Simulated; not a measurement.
## Run, SnS

Input file of the program:

```yaml
crystal:
  lattice:
    - [0.0, 2.832546, 2.832546]
    - [2.832546, 0.0, 2.832546]
    - [2.832546, 2.832546, 0.0]
  atoms:
    - { symbol: Sn, position: [0.0, 0.0, 0.0] }
    - { symbol: S, position: [0.5, 0.5, 0.5] }
  symmetry: { tolerance: 0.0003 }
kpoints:
  mp_grid: { grid: [8, 8, 8], shift: [0, 0, 0] }
  band_path:
    path:
      - [0.0, 0.0, 0.0]
      - [0.5, 0.0, 0.5]
      - [0.625, 0.25, 0.625]
      - [0.375, 0.375, 0.75]
      - [0.0, 0.0, 0.0]
      - [0.5, 0.5, 0.5]
      - [0.5, 0.25, 0.75]
      - [0.5, 0.0, 0.5]
    npoints: 8
magnetization:
  spin_polarized: false
scf:
  occupations: { method: fermi_dirac, width: 0.043 }
  lower_state_search: "off"
  max_iter: 200
hamiltonian:
  pseudopotentials: { kind: paw }
  xc: r2scan
basis:
  ecutwfc: 500
  fft_grid_basis: typed
output:
  forces: true
  stress: true
  eigenvalues: true
  bader: true
  populations: true
  elf: true
  write_potential: true
  volumetric_format: npy
  dos:
    e_range: [-12, 8]
    de: 0.05
    projected: { site_lists: { S: [S], Sn: [Sn] } }
checkpoint:
  read: saved_state
```

The run starts from an earlier solution of this cell. 

Excerpt of what it printed:

```
Pseudopotentials: kind: paw
Pseudopotential: Sn, paw, valence charge 14, recommended cutoff 500 eV (meta_gga), Sn.paw
Pseudopotential: S, paw, valence charge 6, recommended cutoff 500 eV (meta_gga), S.paw
Functional definition: r2SCAN
  exchange = r2scan_x(k0 = k0, k1 = k1, a1 = a1)
  correlation = r2scan_c
Crystal: 2 atoms, lattice volume = 45.453 Å³
Basis set: ecut = 500 eV, 1139 PW (Γ), exchange–correlation on 120×120×120 points (64 copies of the dense FFT grid, shifted against one another)
Bands: 14, of which v1, the nominal top of the filled ones, is band 10 counted from 1 (9 counted from 0)
Symmetry: 48 space group operations
Space group: Fm-3m (ITA 225), of the structure as read, at distance tolerance 1.1e-3 Å
k-points: 29 of 512
Initial density: read from a saved state, or passed on in memory by an earlier SCF of this step, an earlier step, the calling program or the single point that the run made first
Functional: x = r2scan, c = r2scan; τ floored in thin density (d = 2e-4 eV/Å³)
Free energy (F): -6945.1910 eV
Harris-Foulkes:  -6945.1910 eV  (|F-HF|=4.34e-9)
Internal energy: -6945.1910 eV  (E = F + TS)
E sigma→0 (E₀):  -6945.1910 eV
Entropy (-TS):    0.0000 eV (-0.004 meV/atom)
Fermi energy:    10.1294 eV
--- Per-component energies (eV) ---
  E_band       = -94.7763
  E_kinetic    = 292.8315
  E_local      = -1002.1389  (includes V_loc(G=0)·N_el)
  E_nonlocal   = -4.9143
  E_hartree    = 585.6032
  E_xc         = -468.4371
  E_vxc        = -201.1037  (∫ρ·V_xc dr)
  E_paw        = -4764.2371  (= ΣΔE_a)
  E_vpaw       = -361.6601  (= ΣTr[D̂ρ^β])
  E_aug_tail   = 0.0000  (compensation charges beyond the density's cutoff)
  E_vtau       = 11.0034  (kinetic-family band-sum trace: ∫τ·v_τ [+ j·A + Jᵃ·Aᵃ] dr)
  E_ewald      = -1584.5239
  E_core_change = 0.6256  (= ΣΔE_core)
  E_smearing   =  0.0000  (= −TS)
--- Stress (GPa, compression-positive) ---
        5.0381       0.0000       0.0000
        0.0000       5.0381       0.0000
        0.0000       0.0000       5.0381
  P = ⅓ Tr σ = 5.0381 GPa (50.381 kbar)
--- Löwdin populations: 2 sites ---
  site symbol       q [e]
     0     Sn     13.5488
     1      S      6.3736
  spilling = 0.0039 (of n_electrons = 20.0000)
--- Bader charges: 2 sites ---
  site symbol  charge [e]  shift [e]
     0     Sn      1.0536     0.0000
     1      S     -1.0536     0.0000
```

Origin: a known structure type with other elements, at an estimated volume, so it need not be a known compound.

The run behind this (2 atoms in its input) took 11 s of wall time on one thread (processor not recorded). The program was a development build.
